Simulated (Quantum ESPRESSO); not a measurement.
The system is HPbNO4.

```
H Pb N O
1.0
     3.85707    0.00178   -0.03658
     0.17353    4.33436   -0.01647
     0.75803    0.83873    5.87662
H Pb N O
1 1 1 4
Direct
  0.61511 0.89559 0.19844
  0.64597 0.44651 0.91685
  0.71474 0.23810 0.50058
  0.16958 0.47007 0.77768
  0.62919 0.97045 0.49845
  0.56424 0.92583 0.03849
  0.78022 0.42250 0.31951
```

The cell was built by a generator and needn't be a form met in nature.

Program: Quantum ESPRESSO 7.5. Alike in all runs: task single point; no spin polarisation; cell as given. Hardware: 4 MPI ranks on Intel(R) Xeon(R) Platinum 8488C (Sapphire Rapids), on a shared host.

Q: Order these runs on this cell by their wall time, lowest first.
A. level PBE; potentials or basis SG15 PBE 1.2; k mesh 3 × 3 × 2; cutoff (eV) 1197; smearing fermi-dirac 0.05 eV; SCF threshold 1.4e-09 Ry; mesh quality coarse
B. level PBE0; potentials or basis SG15 PBE 1.2; k mesh 3 × 3 × 2; cutoff (eV) 1197; smearing fixed; SCF threshold 1e-07 Ry; q mesh for exact exchange 3 × 3 × 2; cutoff for exact exchange 2394.6 eV; mesh quality coarse
C. level PBE; potentials or basis SSSP 1.3 efficiency PBE; k mesh 7 × 6 × 5; cutoff (eV) 816; smearing fermi-dirac 0.05 eV; SCF threshold 1.4e-09 Ry; mesh quality not flagged

A: A (16 s), C (120 s), B (350 s).

Caveats: some runs use coarse meshes.

Not every run made on this cell is shown here.
